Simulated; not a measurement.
LaP in the rocksalt structure, relaxed with r2SCAN: 6 runs, each a construction of maximally localised Wannier functions. The symmetry is Fm-3m (No. 225, cubic); a = 6.075 Å in the conventional setting, 28.02 Å³ an atom. Around La lie 6 P at 3.04 Å; around P lie 6 La at 3.04 Å. The values are computed, spin-unpolarised, and not measurements.

```yaml
crystal:
  lattice:
    - [0.00000, 3.03744, 3.03744]
    - [3.03744, 0.00000, 3.03744]
    - [3.03744, 3.03744, 0.00000]
  atoms:
    - { symbol: La, position: [0.00000, 0.00000, 0.00000] }
    - { symbol: P, position: [0.50000, 0.50000, 0.50000] }
```

Windows count from the top of the filled bands, or the Fermi level where a functional gives no gap; a dash means that no such window was set (without an outer window there is no disentanglement).

| functional | SCF mesh | trial orbitals | functions | mesh | window (eV) | frozen (eV) | Ω total (Å²) | Ω invariant (Å²) | largest spread (Å²) | least projectability | interpolation miss of the model's filled bands (eV, to the nearest computed level) |
| --- | --- | --- | --- | --- | --- | --- | --- | --- | --- | --- | --- |
| PBE | 6×6×6 | P s, P p | 4 | 6×6×6 | – | – | 12.02 | 10.31 | 3.00 | 0.77 | 0.120 |
| PBE | 6×6×6 | P s, P p | 4 | 4×4×4 | – | – | 10.54 | 8.99 | 2.63 | 0.82 | 0.210 |
| PBE | 6×6×6 | P p | 3 | 6×6×6 | – | – | 11.52 | 11.16 | 3.84 | 0.77 | 0.120 |
| r2SCAN | 6×6×6 | P s, P p | 4 | 6×6×6 | – | – | 11.55 | 9.87 | 2.89 | 0.79 | 0.101 |
| HSE06 | 6×6×6 | P s, P p | 4 | 6×6×6 | – | – | 11.50 | 9.81 | 2.87 | 0.80 | – |
| HSE06 | 6×6×6 | P p | 3 | 6×6×6 | – | – | 10.99 | 10.68 | 3.66 | 0.80 | – |

For P s, P p with PBE the spread goes 10.54 Å² (4×4×4), 12.02 Å² (6×6×6).

The runs are scalar-relativistic, without spin-orbit coupling.

Timing: 6 timed runs behind this (inputs of 2 atoms) took 0.96 s to 1.8 min of wall time each (median 1.9 s), on 4 threads of Arm Neoverse V1. Launch command: `dft run input.yaml --threads 4 --pin off --max-ram 3686MiB --backend cpu --events-out ev --progress --plain --runs-dir out`. The hosts were shared, and the program was a development build.
